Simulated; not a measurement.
All numbers below come from an electronic-structure code, DFT PBE, scalar-relativistic, plane waves, PAW. All cells share a 420 eV cutoff and Γ-centred k meshes spaced at most about 0.3 Å⁻¹ (2π included). No spin polarisation.

Each guess is relaxed in cell and atoms at zero pressure, on a coarse mesh first where it starts far from rest and then on a converged one. The steps can't lower the symmetry of the start, but it can rise. Energies are static (0 K, no zero-point motion).

This guess for HfSiO₄ isn't its lowest structure:

```cif
data_structure
_symmetry_space_group_name_H-M 'R3m:H'
_symmetry_Int_Tables_number 160
_cell_length_a 5.4187
_cell_length_b 5.4187
_cell_length_c 10.2203
_cell_angle_alpha 90.000
_cell_angle_beta 90.000
_cell_angle_gamma 120.000
_cell_volume 259.89
loop_
_atom_site_label
_atom_site_type_symbol
_atom_site_symmetry_multiplicity
_atom_site_Wyckoff_symbol
_atom_site_fract_x
_atom_site_fract_y
_atom_site_fract_z
_atom_site_occupancy
Hf1 Hf 3 a 0.33333 0.66667 0.11564 1
Si1 Si 3 a 0.33333 0.66667 0.91056 1
O1 O 9 b 0.55862 0.44138 0.39519 1
O2 O 3 a 0.33333 0.66667 0.30537 1
```

Question: What does it relax into?

Answer: R3m at 14.4 Å³/atom → R3m at 20.8 Å³/atom. Conventional cell: a = 5.147 Å, c = 16.311 Å. Hf is surrounded by 1 O at 1.74 Å, 6 O at 2.59 Å and 3 Si at 2.99 Å; Si has 3 O at 1.55 Å and 3 Hf at 2.99 Å; O on a site of symmetry m has 1 Si at 1.55 Å, 2 O at 2.46 Å and 2 Hf at 2.59 Å; O on a site of symmetry 3m is surrounded by 1 Hf at 1.74 Å.

```cif
data_structure
_symmetry_space_group_name_H-M 'R3m:H'
_symmetry_Int_Tables_number 160
_cell_length_a 5.1467
_cell_length_b 5.1467
_cell_length_c 16.3114
_cell_angle_alpha 90.000
_cell_angle_beta 90.000
_cell_angle_gamma 120.000
_cell_volume 374.18
loop_
_atom_site_label
_atom_site_type_symbol
_atom_site_symmetry_multiplicity
_atom_site_Wyckoff_symbol
_atom_site_fract_x
_atom_site_fract_y
_atom_site_fract_z
_atom_site_occupancy
Hf1 Hf 3 a 0.33333 0.66667 0.13606 1
Si1 Si 3 a 0.00000 0.00000 0.11616 1
O1 O 9 b 0.82573 0.17427 0.11842 1
O2 O 3 a 0.33333 0.66667 0.24297 1
```

Question: How far does this end lie above the lowest form of HfSiO₄ relaxed in the same way, and what is that form?

Answer: It lies 1.19 eV/atom above the lowest of the 14 forms computed, a structure that the Crystallography Open Database (COD) lists, of the zircon type. Space group I4_1/amd (No. 141), tetragonal, a = 6.646 Å, c = 6.014 Å. Hf has 4 O at 2.14 Å, 4 O at 2.28 Å and 2 Si at 3.01 Å; Si is surrounded by 4 O at 1.64 Å and 2 Hf at 3.01 Å; around O lie 1 Si at 1.64 Å, 1 Hf at 2.14 Å and 1 Hf at 2.28 Å. That form has 11.1 Å³/atom and a gap of 5.33 eV on its mesh; the guess's end has 3.38 eV. Counting O atoms around Hf and Si (those within 1.25 times the shortest such distance or 1.15 times the sum of covalent radii; a plus sign parts nearer from farther groups), the guess's end has Hf 1+6, Si 3 and the lowest form has Hf 8, Si 4.

No dispersion correction is applied, so the spacing and binding between layers, chains or molecules are poorly described (R3m), and this can change margins and order among such cells. These runs have no spin–orbit coupling, which can matter for Hf. Kohn–Sham gaps at this level usually fall short of measured ones. Some types were kept out of the candidates beforehand, so the set may lack a known form.
